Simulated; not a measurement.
Competing defect configurations in spinel MgGa2O4, charge 0

Calculated with an electronic-structure code (density functional theory, PAW, plane waves); no spin–orbit coupling unless a column names it. Supercell InMg8O32Ga15, charge 0, a = 8.360 Å, b = 8.360 Å, c = 8.360 Å, α = 90.00°, β = 90.00°, γ = 90.00°, the single k point (¼, ¼, ¼) without its symmetry partners. All starts hold the same atoms, so total energies compare directly. Each was relaxed with PBEsol in a fixed cell; other functionals are single points on PBEsol atoms.

Starts (places in fractions of the cell):
- start 1: In started on a Mg site and Mg started on a Ga site, 5.43 Å apart on the ideal sites at (0.875, 0.375, 0.375; 0.500, 0.000, 0.000)
- start 2: In started on a Ga site at (0.500, 0.500, 0.500)
- start 3: In started on a Mg site and Mg started on a Ga site, 3.47 Å apart on the ideal sites at (0.875, 0.375, 0.375; 0.750, 0.250, 0.000)

Problem. Which start is likely to end lowest, and by about how much?

Solution. PBEsol: start 2, by 0.05 eV over the next; HSE06: start 2, by 0.02 eV over the next.

```csv
start,PBEsol energy above the lowest (eV),HSE06 energy above the lowest (eV),"moment (μB; PBEsol, HSE06)",nearest atoms at the end (Å)
start 1,0.18,0.16,0 (no spin),"O 2.02, O 2.03, O 2.03, O 2.03"
start 2,0.00,0.00,0 (no spin),"O 2.14, O 2.14, O 2.14, O 2.14"
start 3,0.05,0.02,0 (no spin),"O 2.01, O 2.03, O 2.03, O 2.04"
```

The functionals agree on the lowest. The two lowest structures lie within 0.02 eV by HSE06, inside the errors of such a cell.

Nearest atoms count from the first placed atom, else from the first vacant site. Each end is a point of small forces, not tested as a minimum, and a lower structure may exist that no start reached.

Run times: 6 timed runs behind this (inputs of 56 atoms) took 26 s to 4.1 min of wall time each (median 2.6 min), on 7 threads of Arm Neoverse V2. For example: PBEsol relaxation (2 runs), 26 to 34 s each; HSE06 single point (3 runs), 4 to 4.1 min each. Launch command: `dft run in.yaml --threads 7 --pin off --max-ram 13300MiB --runs-dir r --events-out ev --progress --plain`. The times give a sense of scale, and aren't a controlled comparison. The hosts were shared, and the program was a development build.
